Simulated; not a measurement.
Level of theory: DFT PBE, scalar-relativistic, plane waves, PAW. Cutoff 420 eV, Γ-centred meshes of about 0.25 Å⁻¹ or finer for metals and 0.3 Å⁻¹ for insulators (2π included), Gaussian smearing. These runs have no spin polarisation.

All energies are static (0 K, no zero-point motion).

Compare these two cells of Sc2TiN3, each relaxed at this level.

A.

```cif
data_structure
_symmetry_space_group_name_H-M 'I4/mmm'
_symmetry_Int_Tables_number 139
_cell_length_a 3.1283
_cell_length_b 3.1283
_cell_length_c 13.1998
_cell_angle_alpha 90.000
_cell_angle_beta 90.000
_cell_angle_gamma 90.000
_cell_volume 129.17
loop_
_atom_site_label
_atom_site_type_symbol
_atom_site_symmetry_multiplicity
_atom_site_Wyckoff_symbol
_atom_site_fract_x
_atom_site_fract_y
_atom_site_fract_z
_atom_site_occupancy
Sc1 Sc 4 e 0.50000 0.50000 0.16465 1
Ti1 Ti 2 a 0.00000 0.00000 0.00000 1
N1 N 2 b 0.50000 0.50000 0.00000 1
N2 N 4 e 0.50000 0.50000 0.33884 1
```

B.

```cif
data_structure
_symmetry_space_group_name_H-M 'P-3m1'
_symmetry_Int_Tables_number 164
_cell_length_a 3.1136
_cell_length_b 3.1136
_cell_length_c 7.6706
_cell_angle_alpha 90.000
_cell_angle_beta 90.000
_cell_angle_gamma 120.000
_cell_volume 64.40
loop_
_atom_site_label
_atom_site_type_symbol
_atom_site_symmetry_multiplicity
_atom_site_Wyckoff_symbol
_atom_site_fract_x
_atom_site_fract_y
_atom_site_fract_z
_atom_site_occupancy
Sc1 Sc 2 d 0.33333 0.66667 0.66986 1
Ti1 Ti 1 a 0.00000 0.00000 0.00000 1
N1 N 2 d 0.66667 0.33333 0.84467 1
N2 N 1 b 0.00000 0.00000 0.50000 1
```

**Question.** Which placement of the atoms is lower in energy, and by how much?

**Answer.** B is lower, by 18 meV/atom. The two share one framework of sites and differ in which element sits where. A has Sc and Ti ordered on rock salt sites, space group I4/mmm (No. 139), 10.8 Å³/atom and no gap on its mesh; B has Sc and Ti ordered on rock salt sites, space group P-3m1 (No. 164), 10.7 Å³/atom and no gap. Counting N atoms around Sc and Ti (those within 1.25 times the shortest such distance or 1.15 times the sum of covalent radii, 1.27 where that leaves under three), A and B both have Sc 6, Ti 6. In A, around Sc lie 6 N at 2.17–2.30 Å and 4 Ti at 3.10 Å; around Ti lie 6 N at 2.13–2.21 Å and 8 Sc at 3.10 Å; N on a site of symmetry 4/mmm is surrounded by 2 Sc at 2.17 Å and 4 Ti at 2.21 Å; 1 more site not described. In B, around Sc lie 6 N at 2.22–2.24 Å, 3 Ti at 3.11 Å and 9 Sc at 3.11–3.17 Å; around Ti lie 6 N at 2.16 Å, 6 Sc at 3.11 Å and 6 Ti at 3.11 Å; around N on a site of symmetry 3m lie 3 Ti at 2.16 Å and 3 Sc at 2.24 Å; 1 more site not described. Both come from trial cells of a structure search.

For metals, differences of a few meV/atom aren't resolved. Trial moments fell under 0.15 μB along the way in I4/mmm and P-3m1; another start might hold them. With atoms moved at random, B came back. A had no clear such test and can be a saddle point.

Wall-clock times, where recorded: PBE cell relaxation (4 runs, 6 atoms), 10 to 64 s each on one thread; PBE phonon run, 3.7 min on 3 threads. They ran on Intel Xeon 6975P-C (Granite Rapids). Launch command of the longest: `dft run input.yaml --threads 3 --pin off --max-ram 7680MiB --backend cpu --events-out ev --progress --plain --runs-dir out`. The times give a sense of scale, and aren't a controlled comparison. The hosts were shared, and the program was a development build.
